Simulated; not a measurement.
Level of theory: DFT PBE, scalar-relativistic, plane waves, PAW. Settings: cutoff 420 eV, Γ-centred meshes spaced at most about 0.3 Å⁻¹, and about 0.25 Å⁻¹ or finer for metals (2π included), Gaussian smearing. No spin polarisation in the final relaxations.

All energies are static (0 K, no zero-point motion). Both are relaxed sheets, periodic along a and b.

Two forms of GeS2 were relaxed alike.

A.

```cif
data_structure
_symmetry_space_group_name_H-M 'P 1'
_symmetry_Int_Tables_number 1
_cell_length_a 4.3040
_cell_length_b 4.3040
_cell_length_c 27.3613
_cell_angle_alpha 90.000
_cell_angle_beta 90.000
_cell_angle_gamma 120.000
_cell_volume 438.94
loop_
_atom_site_label
_atom_site_type_symbol
_atom_site_fract_x
_atom_site_fract_y
_atom_site_fract_z
_atom_site_occupancy
Ge1 Ge 0.00000 0.00000 0.27481 1
S1 S 0.66667 0.33333 0.31744 1
S2 S 0.33333 0.66667 0.31744 1
```

B.

```cif
data_structure
_symmetry_space_group_name_H-M 'P 1'
_symmetry_Int_Tables_number 1
_cell_length_a 3.3835
_cell_length_b 3.3835
_cell_length_c 29.0174
_cell_angle_alpha 90.000
_cell_angle_beta 90.000
_cell_angle_gamma 120.000
_cell_volume 287.69
loop_
_atom_site_label
_atom_site_type_symbol
_atom_site_fract_x
_atom_site_fract_y
_atom_site_fract_z
_atom_site_occupancy
Ge1 Ge 0.00000 0.00000 0.29293 1
S1 S 0.66667 0.33333 0.34586 1
S2 S 0.66667 0.33333 0.24000 1
```

Problem. Which is lower in energy, and by how much?

Solution. B is lower, by 0.42 eV/atom. A has layer group p6mm (No. 77), 5.3 Å²/atom and no gap on its mesh; B has layer group p-6m2 (No. 78), 3.3 Å²/atom and no gap. Counting S atoms around Ge (those within 1.25 times the shortest such distance or 1.15 times the sum of covalent radii; the shortest distance is added where it is long for a bond), A has Ge 6 from 2.7 Å and B has Ge 6. Even the lower one lies +0.16 eV/atom against the reference forms of the elements (uncorrected), so neither is stable at this level. In A, Ge at height 0.00 Å has 6 S at 2.74 Å; S at height 1.17 Å has 3 S at 2.48 Å and 3 Ge at 2.74 Å. In B, Ge at height 1.54 Å has 6 S at 2.48 Å; S at height 3.07 Å has 3 Ge at 2.48 Å. Both come from invented guesses.

Cells relaxed within their symmetry can be saddle points.

Cost: of two of the runs behind this (PBE cell relaxation; inputs of 3 atoms), the shorter needed 88 s of wall time and the longer 95 s, on one thread of Arm Neoverse V1. Launch command: `dft run input.yaml --threads 1 --pin off --max-ram 2048MiB --backend cpu --events-out ev --progress --plain --runs-dir out`. The hosts were shared, so the times are rough. The program was a development build.
